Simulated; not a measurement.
Level of theory: DFT PBE, scalar-relativistic, plane waves, PAW. Settings: cutoff 420 eV, Γ-centred meshes spaced at most about 0.3 Å⁻¹, and about 0.25 Å⁻¹ or finer for metals (2π included), Gaussian smearing. No spin polarisation.

Each guess is relaxed in cell and atoms at zero pressure, on a coarse mesh first where it starts far from rest and then on a converged one. The steps can't lower the symmetry of the start, but it can rise. Energies are static (0 K, no zero-point motion).

Two unrelaxed guesses for Bi₃S:

A.

```
Bi S
1.0
     0.00000    3.80398    3.80398
     3.80398    0.00000    3.80398
     3.80398    3.80398    0.00000
Bi S
3 1
Direct
  0.25000 0.25000 0.25000
  0.75000 0.75000 0.75000
  0.50000 0.50000 0.50000
  0.00000 0.00000 0.00000
```

B.

```
Bi S
1.0
     4.82120    0.00000    0.00000
     0.00000    4.82120    0.00000
     0.00000    0.00000    4.82120
Bi S
3 1
Direct
  0.50000 0.00000 0.50000
  0.00000 0.50000 0.50000
  0.50000 0.50000 0.00000
  0.00000 0.00000 0.00000
```

**Question.** Which guess leads to the lower structure, and by how much?

**Answer.** A ends lower, by 184 meV/atom. A: Fm-3m at 27.5 Å³/atom → Fm-3m (BiF3 (D0_3) type) at 27.5 Å³/atom; B: Pm-3m at 28.0 Å³/atom → Pm-3m at 27.9 Å³/atom. Counting Bi atoms around S (those within 1.25 times the shortest such distance or 1.15 times the sum of covalent radii, 1.27 where that leaves under three; a plus sign parts nearer from farther groups; the shortest distance is added where it exceeds 1.18 times the sum of covalent radii), the end of A has S 8+6 from 3.3 Å and the end of B has S 12 from 3.4 Å. End of A. Conventional cell: a = 7.605 Å. Bi on a site of symmetry m-3m has 8 Bi at 3.29 Å and 6 S at 3.80 Å; Bi on a site of symmetry -43m has 4 Bi at 3.29 Å, 4 S at 3.29 Å and 6 Bi at 3.80 Å; around S lie 8 Bi at 3.29 Å and 6 Bi at 3.80 Å. End of B. Conventional cell: a = 4.817 Å. Bi is surrounded by 4 S at 3.41 Å and 8 Bi at 3.41 Å; S has 12 Bi at 3.41 Å.

Ends held by symmetry can be saddle points. Neither end is the lowest form computed: that has space group P-6m2 (No. 187) and lies 86 meV/atom below the better end. Even the lowest of the cells shown lies +0.15 eV/atom against the elements. These runs have no spin–orbit coupling, which can matter for Bi. In Fm-3m, Pm-3m an odd number of electrons in the primitive cell allows no gap without spin; a larger cell or a magnetic state could open one. Some structure types and database cells were kept out of the candidates from the start, so a known form may be missing.
